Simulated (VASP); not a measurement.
# PbF₂: forms and solvers of the BSE on one G0W0 step

PbF₂, Fm-3m (no. 225), 3 atoms in the cell. PBE, G0W0 and BSE; PAW potentials Pb_d_GW, F_GW (PBE set).

GW step before the BSE: G0W0.

## Input

INCAR.step1:
```
EDIFF = 1E-8
ENCUT = 490
ISMEAR = 0
KPAR = 4
LASPH = T
LCHARG = F
LWAVE = T
PREC = Accurate
SIGMA = 0.02
```

INCAR.step2:
```
ALGO = Exact
EDIFF = 1E-7
ENCUT = 490
ISMEAR = 0
ISTART = 1
KPAR = 4
LASPH = T
LCHARG = F
LOPTICS = T
LWAVE = T
NBANDS = 105
NEDOS = 2000
NELM = 1
PREC = Accurate
SIGMA = 0.02
```

INCAR.step3:
```
ALGO = EVGW0
ENCUT = 490
ENCUTGW = 120
ISMEAR = 0
ISTART = 1
KPAR = 4
LASPH = T
LCHARG = F
LWAVE = T
NBANDS = 105
NBANDSGW = 35
NELMGW = 1
NOMEGA = 96
OMEGAMAX = 30
PREC = Accurate
PRECFOCK = Fast
SIGMA = 0.02
```

INCAR.step4:
```
ALGO = BSE
ANTIRES = 0
CSHIFT = 0.15
ENCUT = 490
ENCUTGW = 120
IBSE = 2
ISMEAR = 0
ISTART = 1
KPAR = 4
LASPH = T
LCHARG = F
LWAVE = F
NBANDS = 105
NBANDSO = 4
NBANDSV = 4
NBSEEIG = 4
NOMEGA = 1000
OMEGAMAX = 25
PREC = Accurate
PRECFOCK = Fast
SIGMA = 0.02
```

INCAR.step5, as INCAR.step4 but for:
```
- ANTIRES = 0
+ ANTIRES = 1
```

INCAR.step6 changes the same tag again: ANTIRES = 2.

INCAR.step7, as INCAR.step6 but for:
```
- ANTIRES = 2
+ ANTIRES = 0
+ LADDER = F
+ LHARTREE = F
```

INCAR.step8, as INCAR.step7 but for:
```
- ANTIRES = 0
- LHARTREE = F
+ ANTIRES = 2
```

INCAR.step9, as INCAR.step8 but for:
```
- ANTIRES = 2
- LADDER = F
+ ANTIRES = 0
+ LTRIPLET = T
```

INCAR.step10, as INCAR.step9 but for:
```
- IBSE = 2
- LTRIPLET = T
+ BSEPREC = High
+ IBSE = 3
```

INCAR.step11, as INCAR.step10 but for:
```
- BSEPREC = High
- IBSE = 3
+ IBSE = 1
```

INCAR.step12, as INCAR.step11 but for:
```
- IBSE = 1
+ IBSE = 2
+ SCISSOR = 0.3
```

INCAR.step13, as INCAR.step12 but for:
```
- NBANDSO = 4
- NBANDSV = 4
- SCISSOR = 0.3
+ NBANDSO = 1
+ NBANDSV = 1
```

INCAR.step14, as INCAR.step13 but for:
```
- NBANDSO = 1
- NBANDSV = 1
+ NBANDSO = 4
+ NBANDSV = 4
+ NBSEBLOCKO = 2
+ NBSEBLOCKV = 2
```

INCAR.step15, as INCAR.step14 but for:
```
- IBSE = 2
- KPAR = 4
- NBSEBLOCKO = 2
- NBSEBLOCKV = 2
- NBSEEIG = 4
+ BSEHOLE = 0.04 0.03 0.02
+ IBSE = 0
+ NBSEEIG = 3
```

INCAR.step16, as INCAR.step15 but for:
```
- BSEHOLE = 0.04 0.03 0.02
+ BSEELECTRON = 0.04 0.03 0.02
```

KPOINTS:
```
k-points
0
Gamma
  4 4 4
```

POSCAR:
```
PbF2
1.0
    0.0000000000      2.9636600000      2.9636600000
    2.9636600000      0.0000000000      2.9636600000
    2.9636600000      2.9636600000      0.0000000000
Pb F
1 2
Direct
    0.0000000000      0.0000000000      0.0000000000
    0.7500000000      0.7500000000      0.7500000000
    0.2500000000      0.2500000000      0.2500000000
```

Commands (each step's output is kept before the next begins):
```
cat potpaw_PBE.64/Pb_d_GW/POTCAR potpaw_PBE.64/F_GW/POTCAR > POTCAR
cp INCAR.step1 INCAR
mpirun -np 4 vasp_std > vasp.out
cp INCAR.step2 INCAR
mpirun -np 4 vasp_std > vasp.out
cp INCAR.step3 INCAR
mpirun -np 4 vasp_std > vasp.out
cp INCAR.step4 INCAR
mpirun -np 4 vasp_std > vasp.out
cp INCAR.step5 INCAR
mpirun -np 4 vasp_std > vasp.out
cp INCAR.step6 INCAR
mpirun -np 4 vasp_std > vasp.out
cp INCAR.step7 INCAR
mpirun -np 4 vasp_std > vasp.out
cp INCAR.step8 INCAR
mpirun -np 4 vasp_std > vasp.out
cp INCAR.step9 INCAR
mpirun -np 4 vasp_std > vasp.out
cp INCAR.step10 INCAR
mpirun -np 4 vasp_std > vasp.out
cp INCAR.step11 INCAR
mpirun -np 4 vasp_std > vasp.out
cp INCAR.step12 INCAR
mpirun -np 4 vasp_std > vasp.out
cp INCAR.step13 INCAR
mpirun -np 4 vasp_std > vasp.out
cp INCAR.step14 INCAR
mpirun -np 4 vasp_std > vasp.out
cp INCAR.step15 INCAR
mpirun -np 1 vasp_std > vasp.out
cp INCAR.step16 INCAR
mpirun -np 1 vasp_std > vasp.out
rm WFULL*.tmp
cp INCAR.step4 INCAR
mpirun -np 4 vasp_std > vasp.out
```

## Result

- Direct quasiparticle gap on the mesh (eV): 6.47
- Direct Kohn-Sham gap on the mesh (eV): 4.57

One ground state, settings moved in the last step alone:

| Settings | ε at zero frequency | First excitation (eV) | First bright (eV) | Time (s) |
|---|---|---|---|---|
| BSE, Tamm-Dancoff | 2.82 | 5.549 | 5.549 | 7 |
| BSE, ANTIRES 1 | 2.76 | 5.603 | 5.603 | 9 |
| BSE, ANTIRES 2 | 2.76 | 5.546 | 5.546 | 10 |
| independent quasiparticles | 2.41 | 6.469 | 6.469 | 2 |
| RPA on quasiparticles, ANTIRES 2 | 2.29 | 6.484 | 6.484 | 6 |
| triplet | – | 5.333 | – | 5 |
| Lanczos (IBSE 3) | 2.82 | – | – | 7 |
| time evolution (IBSE 1) | 2.81 | – | – | 8 |
| scissor of 0.3 eV on top | 2.74 | 5.849 | 5.849 | 6 |
| one valence and one conduction band | 1.58 | 5.566 | 5.566 | 2 |
| matrix set up in blocks of bands | 2.82 | 5.549 | 5.549 | 21 |
| old driver (IBSE 0) with the exciton's density, on one core | 2.82 | 5.549 | 5.549 | 20 |
| electron held instead of the hole, on one core | 2.82 | 5.549 | 5.549 | 21 |
| diagonal screening alone | 2.85 | 5.540 | 5.540 | 8 |

Make-up of the lowest excitation in the first BSE or Casida row on this mesh, one of several of nearly equal energy, so its shares depend on the choice among them:

| k point | From band | To band | Share |
|---|---|---|---|
| 0.500 0.000 0.500 | 15 | 16 | 0.43 |
| 0.500 0.500 0.000 | 15 | 16 | 0.39 |
| 0.000 0.500 0.500 | 15 | 16 | 0.04 |
| 0.000 0.500 0.000 | 15 | 16 | 0.01 |
| 0.250 -0.250 0.250 | 15 | 16 | 0.01 |
| -0.250 0.250 -0.250 | 15 | 16 | 0.01 |

Limits: The 4×4×4 mesh is coarse for a spectrum: peaks stand apart that a denser mesh merges, and ε at zero frequency comes out too high; spin-orbit coupling is left out, which can matter with atoms this heavy; bands, mesh and cutoff of the G0W0 step are small, so absolute energies aren't converged; the pairs hold 4 valence and 4 conduction bands, and what lies beyond is missing from ε; on so coarse a mesh the pull between electron and hole comes out too strong, so excitations lie too far below the gap.

VASP 6.6.1 took 238 s on 4 cores (Intel Xeon Platinum 8488C (Sapphire Rapids)), a shared host.
